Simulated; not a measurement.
Theory: DFT PBE, scalar-relativistic, plane waves, PAW. Settings: cutoff 420 eV, Γ-centred meshes spaced at most about 0.3 Å⁻¹, and about 0.25 Å⁻¹ or finer for metals (2π included), Gaussian smearing. No spin polarisation.

Each guess is relaxed in cell and atoms at zero pressure, on a coarse mesh first where it starts far from rest and then on a converged one. The steps can't lower the symmetry of the start, but it can rise. Energies are static (0 K, no zero-point motion).

Two unrelaxed guesses for LaO₄:

A.

```xyz
5
Lattice="-2.6776 2.6776 2.6776 2.6776 -2.6776 2.6776 2.6776 2.6776 -2.6776" Properties=species:S:1:pos:R:3 pbc="T T T"
La    0.0000    0.0000    0.0000
O     1.6885   -1.6885    1.6885
O     0.9892    0.9892    0.9892
O     1.6885    1.6885   -1.6885
O    -1.6885    1.6885    1.6885
```

B.

```xyz
5
Lattice="-2.8652 2.8652 1.7845 2.8652 -2.8652 1.7845 2.8652 2.8652 -1.7845" Properties=species:S:1:pos:R:3 pbc="T T T"
La    0.0000    0.0000    0.0000
O     1.1461    2.2922    0.0000
O     3.4383    1.1461    0.0000
O     1.7191    0.5730    1.7845
O    -0.5730    1.7191    1.7845
```

Question: Do they relax into the same structure? If not, which is lower?

Answer: No. B ends lower, by 0.82 eV/atom. A: I-43m at 15.4 Å³/atom → Im-3m at 17.1 Å³/atom; B: I4/m at 11.7 Å³/atom → I4/m at 13.6 Å³/atom. Counting O atoms around La (those within 1.25 times the shortest such distance or 1.15 times the sum of covalent radii; a plus sign parts nearer from farther groups), the end of A has La 8 and the end of B has La 4+8. End of A. Conventional cell: a = 5.553 Å. Around La lie 8 O at 2.40 Å; around O lie 2 La at 2.40 Å and 6 O at 2.78 Å. End of B. Conventional cell: a = 6.395 Å, c = 3.328 Å. La is surrounded by 4 O at 2.42 Å and 8 O at 2.71 Å; O is surrounded by 2 O at 1.79 Å, 1 La at 2.42 Å and 2 La at 2.71 Å.

Ends held by symmetry can be saddle points. Neither end is the lowest form computed: that has space group P6/mmm (No. 191) and lies 176 meV/atom below the better end. In I4/m, Im-3m an odd number of electrons in the primitive cell allows no gap without spin; a larger cell or a magnetic state could open one. A magnetic state wasn't ruled out in cells without spin, among them I4/m, Im-3m. Some structure types and database cells were kept out of the candidates from the start, so a known form may be missing.
